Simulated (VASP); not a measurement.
Crystal: FeF3.

```xyz
4
Lattice="3.9762 0.0000 0.0000 0.0000 3.9762 0.0000 0.0000 0.0000 3.9762" Properties=species:S:1:pos:R:3 pbc="T T T"
Fe    0.0000    0.0000    0.0000
F     1.9881    0.0000    0.0000
F     0.0000    0.0000    1.9881
F     0.0000    1.9881    0.0000
```

The cell comes from a database or a generator and needn't be the stable form of this composition.

Base run:

| Quantity | Value |
| --- | --- |
| Program | VASP 6.6.1 |
| Functional | r2SCAN |
| Potentials or basis | VASP PAW PBE potentials, release 64 (Fe, F) |
| Cutoff | 520 eV |
| k mesh | 5 × 5 × 5 |
| Occupations | gaussian, width 0.05 eV |
| Spin | collinear spin, ferromagnetic start |
| Starting moments | [3.0, 0.0, 0.0, 0.0] μB |
| Hubbard terms | Fe d U = 2 eV |

Its results: band gap on the k mesh 2.66 eV, indirect (least direct gap 3.23 eV); pressure -9.0 GPa; net moment 5.00 μB per cell; site moments Fe +4.46; F +0.16 μB.

The run is repeated on the same cell with these changes: hubbard terms from Fe d U = 2 eV to Fe d U = 6 eV. What comes out?

Band gap on the k mesh 4.07 eV, indirect (least direct gap 4.50 eV); pressure -10.7 GPa; net moment 5.00 μB per cell; site moments Fe +4.69; F +0.10 μB.

Caveats: the PAW data sets were made with another functional, which shifts forces and pressure a little; an odd mesh through Γ misses points on the zone boundary, where band edges often lie; a cell with one magnetic atom can't hold antiferromagnetic order, which such compounds often take.

Of two timed runs behind this (r2SCAN+U single point; inputs of 4 atoms), the shorter took 65 s of wall time and the longer 66 s, on one MPI rank of Intel Xeon 6975P-C (Granite Rapids). Launch command: `mpirun -np 1 vasp_std > vasp.out`. The hosts were shared with other jobs, which can slow a run.
